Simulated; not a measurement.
Calculation for Re (triangular monolayer): DFT, PBE, all-electron LAPW, scalar-relativistic.

The layer was relaxed from a prototype, whose stability wasn't tested.

Command: `dft run input.yaml --threads 2 --pin off --max-ram 4096MiB --backend cpu --events-out ev --progress --plain --runs-dir out`

```yaml
crystal:
  lattice:
    - [2.5770817229, 0.0, 0.0]
    - [-1.2885408615, 2.2318182397, 0.0]
    - [0.0, 0.0, 16.0]
  atoms:
    - { symbol: Re, position: [0.0, 0.0, 0.5] }
kpoints:
  mp_grid: { grid: [15, 15, 1] }
  band_path:
    path:
      - [0.0, 0.0, 0.0]
      - [0.5, 0.0, 0.0]
      - [0.3333333333, 0.3333333333, 0.0]
      - [0.0, 0.0, 0.0]
      - [0.0, 0.0, 0.5]
      - [0.5, 0.0, 0.5]
      - [0.3333333333, 0.3333333333, 0.5]
      - [0.0, 0.0, 0.5]
      - [0.5, 0.0, 0.5]
    npoints: 14
scf:
  occupations: { method: fermi_dirac, width: 0.03 }
hamiltonian:
  xc: pbe
  pseudopotentials: { kind: all_electron, lapw: { basis_error: 0.001 } }
output:
  forces: true
  stress: true
  eigenvalues: true
  populations: true
  dos: { projected: true, de: 0.2, e_range: [-14, 8] }
efield:
  axis: 3
  amplitude: 0
  dipole_correction: true
```

Output:

```
Re: projections on atomic orbitals take those of the free atom 1s2 2s2 2p6 3s2 3p6 3d10 4s2 4p6 4d10 4f14 5s2 5p6 5d5 6s2, of charge +0.00 (hamiltonian.pseudopotentials.projection_atoms)
LAPW: plane waves up to 9.303 Å⁻¹, error target 1.0e-3 eV per atom; small_component_spin mean_spin; Re in spheres of 1.289 Å, 45 of its electrons in bands, Dirac shells [] (how accurate: hamiltonian.pseudopotentials.lapw.basis_error, Limitations)
Engine: dft
Pseudopotentials: kind: all_electron
Pseudopotential: Re, LAPW, valence charge 45, lapw/all_electron/scalar/gaussian/Re, Koelling and Harmon's equation, gaussian nucleus
Functional definition: PBE
  parameter kappa = 0.804
  parameter beta = 0.06672455060314922
  exchange = pbe_x(kappa = kappa, mu = beta*pi^2/3)
  correlation = pbe_c(beta = beta)
Crystal: 1 atoms, lattice volume = 92.025 Å³
Basis set: ecut = 329.7702085945765 eV, 1247 PW (Γ), exchange–correlation at level 2
Bands: 27, of which v1, the nominal top of the filled ones, is band 23 counted from 1 (22 counted from 0)
Symmetry: 12 space group operations
k-points: 27 of 225
Non-local potential: Re, projectors of the file, none
Initial density: superposition of atomic densities (neutral atoms: chi_scale 0, normalization atom)
Initial wavefunctions: plane waves of lowest kinetic energy (no species holds an atomic orbital)
Functional: x = pbe(κ = 0.804, μ = 0.2195149727645171), c = pbe(β = 0.06672455060314922)
iter 1 solved again at ethr=2.76e-3 eV; its pass at ethr=1.00e-1 eV (dr2=1.24e0 eV) is discarded
SCF iter   1: F=—  HF=-454150.906832 eV  |F-HF|=—  |Δ(HF+E_count)|=         —  Δρ=2.92e-2  dr2=1.24e0  ethr=2.76e-3  p=0.000 e·Å  D=1.73e-14 V/Å  ΔV_dip=-0.00 eV  dr2_dipole=3.16e-28  V_vac-E_F(+/−)=6.80/6.80 eV  ⟨swp⟩=2.0  Hψ=4418  notcnv=0
efield: sawtooth ramp at fractional position 0.9500 (placed from the atoms, in the widest stretch of the axis that holds none; the zero of the levels goes with the place), width 0.1000; the density the first Hamiltonian is built on has a dipole p = 0.000 e·Å; the dipole correction subtracts the counter field D = 7.41e-14 V/Å, which shifts the + side's vacuum level by -0.00 eV against the − side's; the planar-averaged density in the ramp window peaks in size at 6.6e-7 e/Å³
preconditioner: auto → LDOS  [metal: Δε(μ)=0.032 eV  Ē_g=8.036 eV  σ=0.030 eV  W_gap=0.26  n_scr=12 (ndim 8)  ℏωp=10.2 eV  f_vac=0.753  D(μ)=1.33/eV (n_scr^D=8)  β→1.0]
SCF iter   2: F=—  HF=-454150.684812 eV  |F-HF|=—  |Δ(HF+E_count)|=   2.22e-1  Δρ=2.33e-2  dr2=5.60e-1  ethr=2.76e-3  p=-0.000 e·Å  D=-1.56e-12 V/Å  ΔV_dip=0.00 eV  dr2_dipole=2.45e-23  V_vac-E_F(+/−)=5.56/5.56 eV  ⟨swp⟩=3.2  Hψ=2391  notcnv=0
iter 3 solved again at ethr=1.42e-5 eV; its pass at ethr=1.24e-3 eV (dr2=6.39e-3 eV) is discarded
SCF iter   3: F=—  HF=-454150.462818 eV  |F-HF|=—  |Δ(HF+E_count)|=   2.22e-1  Δρ=2.59e-3  dr2=6.40e-3  ethr=1.42e-5  p=0.000 e·Å  D=9.05e-10 V/Å  ΔV_dip=-0.00 eV  dr2_dipole=5.84e-18  V_vac-E_F(+/−)=5.89/5.89 eV  ⟨swp⟩=2.1  Hψ=3864  notcnv=0
SCF iter   4: F=—  HF=-454150.463425 eV  |F-HF|=—  |Δ(HF+E_count)|=         —  Δρ=8.10e-4  dr2=1.09e-3  ethr=1.42e-5  p=-0.000 e·Å  D=-3.15e-7 V/Å  ΔV_dip=0.00 eV  dr2_dipole=8.14e-13  V_vac-E_F(+/−)=5.76/5.76 eV  ⟨swp⟩=2.9  Hψ=2318  notcnv=0
the basis was enlarged: its passes take 103.6 KiB over the memory plan, 2 of 2 planned eigensolver slots
SCF iter   5: F=—  HF=-454150.460788 eV  |F-HF|=—  |Δ(HF+E_count)|=   2.64e-3  Δρ=3.91e-4  dr2=1.91e-4  ethr=2.42e-6  p=-0.000 e·Å  D=-1.13e-7 V/Å  ΔV_dip=0.00 eV  dr2_dipole=3.70e-14  V_vac-E_F(+/−)=5.70/5.70 eV  ⟨swp⟩=2.3  Hψ=2189  notcnv=0
SCF iter   6: F=—  HF=-454150.460864 eV  |F-HF|=—  |Δ(HF+E_count)|=   7.67e-5  Δρ=1.12e-4  dr2=2.25e-5  ethr=4.25e-7  p=-0.000 e·Å  D=-5.82e-8 V/Å  ΔV_dip=0.00 eV  dr2_dipole=2.79e-14  V_vac-E_F(+/−)=5.67/5.67 eV  ⟨swp⟩=3.0  Hψ=2273  notcnv=0
SCF iter   7: F=—  HF=-454150.460871 eV  |F-HF|=—  |Δ(HF+E_count)|=   6.95e-6  Δρ=2.38e-5  dr2=4.30e-7  ethr=4.99e-8  p=-0.000 e·Å  D=-1.32e-8 V/Å  ΔV_dip=0.00 eV  dr2_dipole=2.61e-15  V_vac-E_F(+/−)=5.65/5.65 eV  ⟨swp⟩=3.0  Hψ=2278  notcnv=0
SCF iter   8: F=-454150.460872 eV  HF=-454150.460872 eV  |F-HF|=6.76e-8  |Δ(HF+E_count)|=   6.83e-7  Δρ=4.01e-6  dr2=8.37e-9  ethr=9.56e-10  p=-0.000 e·Å  D=-1.13e-8 V/Å  ΔV_dip=0.00 eV  dr2_dipole=5.35e-15  V_vac-E_F(+/−)=5.65/5.65 eV  ⟨swp⟩=3.0  Hψ=2260  notcnv=0
SCF 1 converged in 8 iterations: F = -454150.460872 eV  dr2 = 8.37e-9
NSCF: frozen V_eff on 113 k-points
efield: sawtooth ramp at fractional position 0.9500 (kept from the solve that this one continues, or follows in the run), width 0.1000; the density the first Hamiltonian is built on has a dipole p = -0.000 e·Å; the dipole correction subtracts the counter field D = -1.13e-8 V/Å, which shifts the + side's vacuum level by +0.00 eV against the − side's; the planar-averaged density in the ramp window peaks in size at 9.5e-8 e/Å³
SCF converged after 8 iterations
Free energy (F): -454150.460872 eV
Harris-Foulkes:  -454150.460872 eV  (|F-HF|=6.76e-8)
Internal energy: -454150.454695 eV  (E = F + TS)
E sigma→0 (E₀):  -454150.457784 eV
Entropy (-TS):   -0.006177 eV (-6.177 meV/atom)
Fermi energy:    0.323591 eV
Dipole field:    D = -0.000000 V/Å  (p = -0.000000 e·Å, saw-weighted, corrected)
Work function:   Φ+ = 5.6519 eV   Φ− = 5.6519 eV
Levels:          The Fermi level and band energies are counted from a zero that moves with the ramp; work functions are not
--- Per-component energies (eV) ---
  E_band       = -6086.051157
  E_kinetic    = 510336.984050
  E_xc         = -9042.572286
  E_efield     = 0.000000  (sawtooth field / dipole correction)
  E_electrostatic = -955444.866459  (all electrons and nuclei)
  E_smearing   = -0.006177  (= −TS)
  E_closure    = 0.000000  (closes the sum)
  E_atoms      = -454141.422780  (free atoms, spherical and without spin; not in F)
  Σ components = -454150.460872   (vs F -454150.460872, Δ=0.00e0)
  Basis errors (estimates in eV, not in F): energy 4.3e-4 per atom: plane waves 4.0e-4 (2.4e-4 summed), levels above the bands 1.3e-85, relativity 8.6e-8, radial functions 3.3e-5, core shells 8.5e-8; eigenvalues (radial functions only) 6.7e-7; not estimated: angular momenta, meshes, grids; target (lapw.basis_error) 1.0e-3; muffin-tin radii Re 1.289 Å
--- Forces (eV/Å), atoms counted from 1 ---
  atom   1  Re     0.00000000     0.00000000    -0.00000011
  max |Σ_I F_I| component: 1.08e-7 eV/Å
--- Stress (GPa, compression-positive) ---
       -0.023313      -0.000000       0.000000
       -0.000000      -0.023313      -0.000000
       -0.000000      -0.000000       0.000734
  P = ⅓ Tr σ = -0.0153 GPa (-0.153 kbar)
--- Band table (eV; the first three rows and the last of 27) ---
  k-point 0: bands = ["-441.2086", "-441.1371", "-441.1371", "-249.5699", "-249.5699", "-249.5677", "-249.5023", "-249.5023", "-79.8515", "-41.8401", "-40.8263", "-40.8263", "-36.9780", "-36.9472", "-36.9472", "-36.9471", "-36.9471", "-36.9072", "-36.8408", "-7.5358", "-2.2082", "-1.0332", "-1.0332", "0.6990", "3.1708", "3.1708", "5.5059"]
  k-point 1: bands = ["-441.2086", "-441.1371", "-441.1371", "-249.5699", "-249.5699", "-249.5677", "-249.5023", "-249.5023", "-79.8440", "-41.8295", "-40.9040", "-40.8438", "-36.9773", "-36.9488", "-36.9476", "-36.9472", "-36.9464", "-36.9054", "-36.8431", "-7.2765", "-2.1137", "-1.2302", "-0.8234", "0.4012", "3.1021", "3.3124", "5.6346"]
  k-point 2: bands = ["-441.2086", "-441.1371", "-441.1371", "-249.5699", "-249.5699", "-249.5677", "-249.5023", "-249.5023", "-79.8227", "-41.7994", "-41.1207", "-40.8931", "-36.9754", "-36.9533", "-36.9488", "-36.9472", "-36.9443", "-36.9004", "-36.8492", "-6.5600", "-1.8795", "-1.6420", "-0.3173", "-0.2056", "2.9126", "3.7031", "6.0201"]
  k-point 26: bands = ["-441.2086", "-441.1371", "-441.1371", "-249.5699", "-249.5699", "-249.5677", "-249.5023", "-249.5023", "-79.6533", "-42.0060", "-42.0060", "-41.5595", "-36.9685", "-36.9685", "-36.9584", "-36.9382", "-36.9382", "-36.8989", "-36.8609", "-1.8042", "-1.8042", "-1.6047", "-1.6047", "1.0581", "9.2015", "10.8951", "10.8951"]
--- Löwdin populations: 1 site ---
  site symbol       q [e]
     0     Re     74.8785
  spilling = 0.001620 (of n_electrons = 75.000000)
```

populations.tsv:

```
# site	symbol	l	j	q
# orbitals = lowdin
# n_electrons = 75.000000
# spilling = 0.001620
# projection_atom_Re: 1s2 2s2 2p6 3s2 3p6 3d10 4s2 4p6 4d10 4f14 5s2 5p6 5d5 6s2
0	Re	0_1S	-	2.000000
0	Re	0_2S	-	1.999985
0	Re	0_3S	-	1.999809
0	Re	0_4S	-	1.998068
0	Re	0_5S	-	1.970616
0	Re	0_6S	-	1.110614
0	Re	1_2P	-	6.000000
0	Re	1_3P	-	5.999999
0	Re	1_4P	-	5.999919
0	Re	1_5P	-	5.988739
0	Re	2_3D	-	10.000000
0	Re	2_4D	-	9.999959
0	Re	2_5D	-	5.811022
0	Re	3_4F	-	13.999788
```

Next run (cell and atoms relaxed in the plane), as changes to the input before:

```diff
-    - [0.0, 0.0, 16.0]
+    - [0.0, 0.0, 23.8]
   atoms:
-    - { symbol: Re, position: [0.0, 0.0, 0.5] }
+    - { symbol: Re, position: [0.0, 0.0, 0.462184874] }
+  periodic: [true, true, false]
 kpoints:
   mp_grid: { grid: [15, 15, 1] }
-  band_path:
-    path:
-      - [0.0, 0.0, 0.0]
-      - [0.5, 0.0, 0.0]
-      - [0.3333333333, 0.3333333333, 0.0]
-      - [0.0, 0.0, 0.0]
-      - [0.0, 0.0, 0.5]
-      - [0.5, 0.0, 0.5]
-      - [0.3333333333, 0.3333333333, 0.5]
-      - [0.0, 0.0, 0.5]
-      - [0.5, 0.0, 0.5]
-    npoints: 14
 scf:
   stress: true
-  eigenvalues: true
-  populations: true
-  dos: { projected: true, de: 0.2, e_range: [-14, 8] }
-efield:
-  axis: 3
-  amplitude: 0
-  dipole_correction: true
+relax:
+  f_tol: 0.01
+  max_steps: 12
+  cell: {}
```

Results part of the output:

```
basis re-selected at this cell: Δ(F+E_penalty+E_count) = -2.910e-10 eV, ΔP = -0.000 N/m vs the last step (what re-selecting the basis moved, after the strain that the cell walked since its last selection, with what the two solves' SCF thresholds leave and, on support functions, any second-order correction that the steps lacked; it is no measure of the basis error at this ecutwfc). This SCF's stress stands 3.73e-2 N/m from its target on what of the cell is left free (relax.cell.stress_2d_tol is 5.00e-2 N/m) and its largest allowed force component is 0.00e0 eV/Å (relax.f_tol is 1.00e-2 eV/Å): within both
SCF converged after 2 iterations
Free energy (F): -454150.460850 eV
Harris-Foulkes:  -454150.460850 eV  (|F-HF|=2.50e-8)
Internal energy: -454150.454673 eV  (E = F + TS)
E sigma→0 (E₀):  -454150.457762 eV
Entropy (-TS):   -0.006177 eV (-6.177 meV/atom)
Fermi energy:    -5.651905 eV
--- Per-component energies (eV) ---
  E_band       = -6354.947203
  E_kinetic    = 510336.939430
  E_xc         = -9042.571273
  E_electrostatic = -955444.822831  (all electrons and nuclei)
  E_smearing   = -0.006177  (= −TS)
  E_closure    = 0.000000  (closes the sum)
  E_atoms      = -454141.422780  (free atoms, spherical and without spin; not in F)
  Σ components = -454150.460850   (vs F -454150.460850, Δ=0.00e0)
  Basis errors (estimates in eV, not in F): energy 4.4e-4 per atom: plane waves 4.2e-4 (2.5e-4 summed), levels above the bands 5.2e-78, relativity 1.2e-7, radial functions 2.7e-5, core shells 2.2e-7; eigenvalues (radial functions only) 3.1e-7; not estimated: angular momenta, meshes, grids; target (lapw.basis_error) 1.0e-3; muffin-tin radii Re 1.250 Å
--- Forces (eV/Å), atoms counted from 1 ---
  atom   1  Re    -0.00000000     0.00000000     0.00000000
  max |Σ_I F_I| component: 1.31e-31 eV/Å
--- 2D stress c σ (N/m, compression-positive) ---
       -0.037345      -0.000000       0.000000
       -0.000000      -0.037345       0.000000
        0.000000       0.000000       0.000000
  P = ½ c Tr σ = -0.0373 N/m
--- Relaxed structure (1 steps of the walk, 1 accepted, 1 SCFs on fresh bases) ---
  F+E_penalty+E_count = -454150.46085005 eV   max|allowed force component| = 0.000e0 eV/Å   (the final SCF, on the basis selected at the relaxed cell)
  cell:  # Å, volume = 136.8876 Å³
    - [2.5770817229231118, 2.8867552541928042e-11, 0.0]
    - [-1.2885408614865559, 2.231818239665551, 0.0]
    - [0.0, 0.0, 23.8]
  atoms:
    - { symbol: Re, position: [0.0, 0.0, 0.462184874] }
```

Next run (both vectors of the relaxed plane scaled by 1.06), as changes to the input before:

```diff
   lattice:
-    - [2.5770817229, 0.0, 0.0]
-    - [-1.2885408615, 2.2318182397, 0.0]
-    - [0.0, 0.0, 23.8]
+    - [2.7317066263, 0.0, 0.0]
+    - [-1.3658533132, 2.3657273341, 0.0]
+    - [0.0, 0.0, 16.0]
   atoms:
-    - { symbol: Re, position: [0.0, 0.0, 0.462184874] }
-  periodic: [true, true, false]
+    - { symbol: Re, position: [0.0, 0.0, 0.5] }
 kpoints:
   mp_grid: { grid: [15, 15, 1] }
+  band_path:
+    path:
+      - [0.0, 0.0, 0.0]
+      - [0.5, 0.0, 0.0]
+      - [0.3333333333, 0.3333333333, 0.0]
+      - [0.0, 0.0, 0.0]
+      - [0.0, 0.0, 0.5]
+      - [0.5, 0.0, 0.5]
+      - [0.3333333333, 0.3333333333, 0.5]
+      - [0.0, 0.0, 0.5]
+      - [0.5, 0.0, 0.5]
+    npoints: 8
 scf:
   stress: true
-relax:
-  f_tol: 0.01
-  max_steps: 12
-  cell: {}
+  eigenvalues: true
+efield:
+  axis: 3
+  amplitude: 0
+  dipole_correction: true
```

Results part of the output:

```
SCF 1 converged in 8 iterations: F = -454150.136631 eV  dr2 = 1.61e-8
NSCF: frozen V_eff on 65 k-points
efield: sawtooth ramp at fractional position 0.9500 (kept from the solve that this one continues, or follows in the run), width 0.1000; the density the first Hamiltonian is built on has a dipole p = 0.000 e·Å; the dipole correction subtracts the counter field D = 3.77e-8 V/Å, which shifts the + side's vacuum level by -0.00 eV against the − side's; the planar-averaged density in the ramp window peaks in size at 1.6e-7 e/Å³
SCF converged after 8 iterations
Free energy (F): -454150.136631 eV
Harris-Foulkes:  -454150.136631 eV  (|F-HF|=1.65e-8)
Internal energy: -454150.132902 eV  (E = F + TS)
E sigma→0 (E₀):  -454150.134767 eV
Entropy (-TS):   -0.003729 eV (-3.729 meV/atom)
Fermi energy:    -0.387637 eV
Dipole field:    D = 0.000000 V/Å  (p = 0.000000 e·Å, saw-weighted, corrected)
Work function:   Φ+ = 5.7344 eV   Φ− = 5.7344 eV
Levels:          The Fermi level and band energies are counted from a zero that moves with the ramp; work functions are not
--- Per-component energies (eV) ---
  E_band       = -3461.117597
  E_kinetic    = 510325.833590
  E_xc         = -9040.237124
  E_efield     = 0.000000  (sawtooth field / dipole correction)
  E_electrostatic = -955435.729368  (all electrons and nuclei)
  E_smearing   = -0.003729  (= −TS)
  E_closure    = 0.000000  (closes the sum)
  E_atoms      = -454141.422780  (free atoms, spherical and without spin; not in F)
  Σ components = -454150.136631   (vs F -454150.136631, Δ=0.00e0)
  Basis errors (estimates in eV, not in F): energy 4.3e-4 per atom: plane waves 4.0e-4 (2.5e-4 summed), levels above the bands 2.4e-87, relativity 9.5e-8, radial functions 2.5e-5, core shells 1.3e-6; eigenvalues (radial functions only) 1.0e-6; not estimated: angular momenta, meshes, grids; target (lapw.basis_error) 1.0e-3; muffin-tin radii Re 1.366 Å
--- Forces (eV/Å), atoms counted from 1 ---
  atom   1  Re     0.00000000     0.00000000     0.00000095
  max |Σ_I F_I| component: 9.45e-7 eV/Å
--- Stress (GPa, compression-positive) ---
       -8.030593      -0.000000      -0.000000
       -0.000000      -8.030593       0.000000
       -0.000000       0.000000       0.000759
  P = ⅓ Tr σ = -5.3535 GPa (-53.535 kbar)
--- Band table (eV; the first three rows and the last of 27) ---
  k-point 0: bands = ["-250.2861", "-250.2773", "-250.2773", "-250.2018", "-250.2018", "-80.4093", "-42.4019", "-41.6632", "-41.6632", "-37.6798", "-37.6569", "-37.6569", "-37.6365", "-37.6365", "-37.5749", "-37.5405", "-7.2646", "-2.2415", "-1.2829", "-1.2829", "0.3963", "1.8671", "1.8671", "4.8896"]
  k-point 1: bands = ["-250.2861", "-250.2773", "-250.2773", "-250.2018", "-250.2018", "-80.4057", "-42.3962", "-41.7065", "-41.6732", "-37.6794", "-37.6577", "-37.6571", "-37.6365", "-37.6361", "-37.5740", "-37.5417", "-7.0560", "-2.1666", "-1.4327", "-1.1171", "0.0415", "1.8171", "2.1629", "5.0033"]
  k-point 2: bands = ["-250.2861", "-250.2773", "-250.2773", "-250.2018", "-250.2018", "-80.3957", "-42.3801", "-41.8277", "-41.7016", "-37.6784", "-37.6600", "-37.6577", "-37.6365", "-37.6350", "-37.5714", "-37.5450", "-6.4669", "-1.9774", "-1.7629", "-0.6550", "-0.6291", "1.6783", "2.7432", "5.3434"]
  k-point 26: bands = ["-250.2861", "-250.2773", "-250.2773", "-250.2018", "-250.2018", "-80.3164", "-42.3348", "-42.3348", "-42.2528", "-37.6693", "-37.6687", "-37.6687", "-37.6317", "-37.6317", "-37.5714", "-37.5514", "-1.9408", "-1.9408", "-1.8833", "-1.8833", "0.1972", "7.0634", "9.2122", "9.2122"]
```

Next run (spin-orbit coupling on), as changes to the input before:

```diff
   lattice:
-    - [2.7317066263, 0.0, 0.0]
-    - [-1.3658533132, 2.3657273341, 0.0]
+    - [2.5770817229, 0.0, 0.0]
+    - [-1.2885408615, 2.2318182397, 0.0]
   dipole_correction: true
+magnetization:
+  noncollinear: true
+  spin_orbit: true
```

Results part of the output:

```
SCF 1 converged in 8 iterations: F = -454847.452283 eV  dr2 = 2.12e-8
NSCF: frozen V_eff on 65 k-points
efield: sawtooth ramp at fractional position 0.9500 (kept from the solve that this one continues, or follows in the run), width 0.1000; the density the first Hamiltonian is built on has a dipole p = 0.000 e·Å; the dipole correction subtracts the counter field D = 1.79e-8 V/Å, which shifts the + side's vacuum level by -0.00 eV against the − side's; the planar-averaged density in the ramp window peaks in size at 1.0e-7 e/Å³
SCF converged after 8 iterations
Magnetization: |M| = 0.0000 μB,  M = (+0.0000, +0.0000, +0.0000) μB
Absolute magnetization: 0.0000 μB (∫|m|)
  site 0: m = (+0.0000, +0.0000, +0.0000) μB, |m| = 0.0000 μB  (R = 1.29 Å)
Free energy (F): -454847.452283 eV
Harris-Foulkes:  -454847.452283 eV  (|F-HF|=2.77e-8)
Internal energy: -454847.446415 eV  (E = F + TS)
E sigma→0 (E₀):  -454847.449349 eV
Entropy (-TS):   -0.005868 eV (-5.868 meV/atom)
Fermi energy:    0.243237 eV
[... lines left out ...]
--- Forces (eV/Å), atoms counted from 1 ---
  atom   1  Re    -0.00000000     0.00000000     0.00000036
  max |Σ_I F_I| component: 3.59e-7 eV/Å
--- Stress (GPa, compression-positive) ---
        0.216967      -0.000000       0.000000
       -0.000000       0.216967       0.000000
        0.000000       0.000000       0.000789
  P = ⅓ Tr σ = 0.1449 GPa (1.449 kbar)
--- Band table (eV; the first three rows and the last of 27) ---
  k-point 0: bands = ["-493.6624", "-493.6624", "-420.7561", "-420.7561", "-420.7097", "-420.7097", "-257.2533", "-257.2533", "-257.2041", "-257.2041", "-243.7790", "-243.7790", "-243.7653", "-243.7653", "-243.7151", "-243.7151", "-79.6025", "-79.6025", "-49.1733", "-49.1733", "-38.3789", "-38.3789", "-38.0312", "-38.0312", "-38.0308", "-38.0308", "-37.9663", "-37.9663", "-37.5814", "-37.5814", "-35.5327", "-35.5327", "-35.5100", "-35.5100", "-35.5057", "-35.5057", "-35.4410", "-35.4410", "-7.4881", "-7.4881", "-2.1884", "-2.1884", "-1.3821", "-1.3821", "-0.5723", "-0.5723", "0.6804", "0.6804", "3.0307", "3.0307", "3.5553", "3.5553", "5.5073", "5.5073"]
  k-point 1: bands = ["-493.6624", "-493.6624", "-420.7561", "-420.7561", "-420.7097", "-420.7097", "-257.2533", "-257.2533", "-257.2041", "-257.2041", "-243.7790", "-243.7790", "-243.7653", "-243.7653", "-243.7151", "-243.7151", "-79.5949", "-79.5949", "-49.1890", "-49.1890", "-38.3900", "-38.3900", "-38.0326", "-38.0326", "-38.0312", "-38.0312", "-37.9664", "-37.9664", "-37.6387", "-37.6387", "-35.5326", "-35.5326", "-35.5110", "-35.5110", "-35.5051", "-35.5051", "-35.4417", "-35.4417", "-7.2308", "-7.2308", "-2.0960", "-2.0960", "-1.4250", "-1.4250", "-0.5185", "-0.5185", "0.3999", "0.3999", "3.0661", "3.0661", "3.5738", "3.5738", "5.6355", "5.6355"]
  k-point 2: bands = ["-493.6624", "-493.6624", "-420.7561", "-420.7561", "-420.7097", "-420.7097", "-257.2533", "-257.2533", "-257.2041", "-257.2041", "-243.7790", "-243.7790", "-243.7653", "-243.7653", "-243.7151", "-243.7151", "-79.5734", "-79.5734", "-49.2340", "-49.2340", "-38.4294", "-38.4294", "-38.0383", "-38.0383", "-38.0318", "-38.0318", "-37.9681", "-37.9681", "-37.7863", "-37.7863", "-35.5324", "-35.5324", "-35.5136", "-35.5136", "-35.5034", "-35.5034", "-35.4433", "-35.4433", "-6.5197", "-6.5197", "-1.8808", "-1.8808", "-1.6876", "-1.6876", "-0.2921", "-0.2921", "-0.0401", "-0.0401", "2.9960", "2.9960", "3.8177", "3.8177", "6.0201", "6.0201"]
  k-point 26: bands = ["-493.6624", "-493.6624", "-420.7561", "-420.7561", "-420.7097", "-420.7097", "-257.2533", "-257.2533", "-257.2041", "-257.2041", "-243.7790", "-243.7790", "-243.7653", "-243.7653", "-243.7151", "-243.7151", "-79.4021", "-79.4021", "-49.5972", "-49.5972", "-39.0138", "-39.0138", "-38.6254", "-38.6254", "-38.0385", "-38.0385", "-38.0228", "-38.0228", "-37.9696", "-37.9696", "-35.5297", "-35.5297", "-35.5258", "-35.5258", "-35.4965", "-35.4965", "-35.4494", "-35.4494", "-1.9461", "-1.9461", "-1.8377", "-1.8377", "-1.7139", "-1.7139", "-1.2593", "-1.2593", "1.1781", "1.1781", "9.2612", "9.2612", "10.6143", "10.6143", "10.9500", "10.9500"]
```

Cost: 4 timed runs behind this took 70 s to 4.5 min of wall time each, on 2 threads of Intel Xeon at 2.5 GHz (Skylake/Cascade Lake). The hosts were shared, and the program was a development build.
